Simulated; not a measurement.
## Does the structure type survive?

These are results of DFT r2SCAN, scalar-relativistic, plane waves, PAW, not measurements. All cells share a 500 eV cutoff and Γ-centred k meshes spaced at most 0.3 Å⁻¹ (0.19 for metals, 2π included).

Each formula is placed on the named type at a guessed volume, then cell and atoms relax at zero pressure without lowering the symmetry. Keeping the type says nothing about stability against other structures or lower symmetry. Neighbours of unlike kind are counted within 25 % of the shortest distance of their pair. The atoms listed around a site end at a clear gap in distance instead, so their number can differ.

No dispersion correction is applied, so the spacing between layers, chains or molecules is poorly fixed, and with it the volume and density. Spin–orbit coupling is left out.

Run without spin polarisation, though moments may exist and would change the cell: Cd2O.

**Question.** BAs3 on the anti-Li3N type (P6/mmm, No. 191), with B for N, As for Li: does the type hold?

**Answer.** Only loosely: it keeps the symmetry, but the neighbours change from B 8 As; As 2.7 B to B 2 As; As 0.7 B. It has a = 4.616 Å, c = 4.054 Å. Around B lie 2 As at 2.03 Å and 6 As at 2.67 Å; As on Wyckoff site b (1 atom of the primitive cell) has 2 B at 2.03 Å; As on Wyckoff site c (2 atoms of the primitive cell) has 3 As at 2.67 Å and 3 B at 2.67 Å.

**Question.** CO2 on the anatase type (I4_1/amd, No. 141), with C for Ti: does the type hold?

**Answer.** No. It keeps the space group, but the neighbours change from C 6 O; O 3 C to C 2 O; O 1 C, with a = 5.970 Å, c = 6.405 Å. Around C lie 2 O at 1.16 Å; around O lie 1 C at 1.16 Å.

**Question.** SbP on the CuAu (L1_0) type (P4/mmm, No. 123), with Sb for Cu, P for Au: does the type hold?

**Answer.** No, it turns into the caesium chloride structure, Pm-3m (No. 221), a = 3.446 Å. Sb is coordinated by 8 P at 2.98 Å and 6 Sb at 3.45 Å; P has 8 Sb at 2.98 Å and 6 P at 3.45 Å.

**Question.** Cd2O on the anti-tetragonal zirconia type (P4_2/nmc, No. 137), with O for Zr, Cd for O: does the type hold?

**Answer.** No. It keeps the space group, but the neighbours change from Cd 4 O; O 8 Cd to Cd 2 O; O 4 Cd, with a = 3.270 Å, c = 9.925 Å. Cd is coordinated by 2 O at 2.21 Å; around O lie 4 Cd at 2.21 Å.

Cost: 4 timed runs behind this (r2SCAN cell relaxation; inputs of 2 to 6 atoms) took 29 s to 4.6 min of wall time each, on one thread of various AMD EPYC and Arm Neoverse processors (where recorded). Launch command: `dft run input.yaml --threads 1 --pin off --max-ram 2560MiB --backend cpu --events-out ev --progress --plain --runs-dir out`. Some hosts were shared, so the times are rough. The program was a development build.
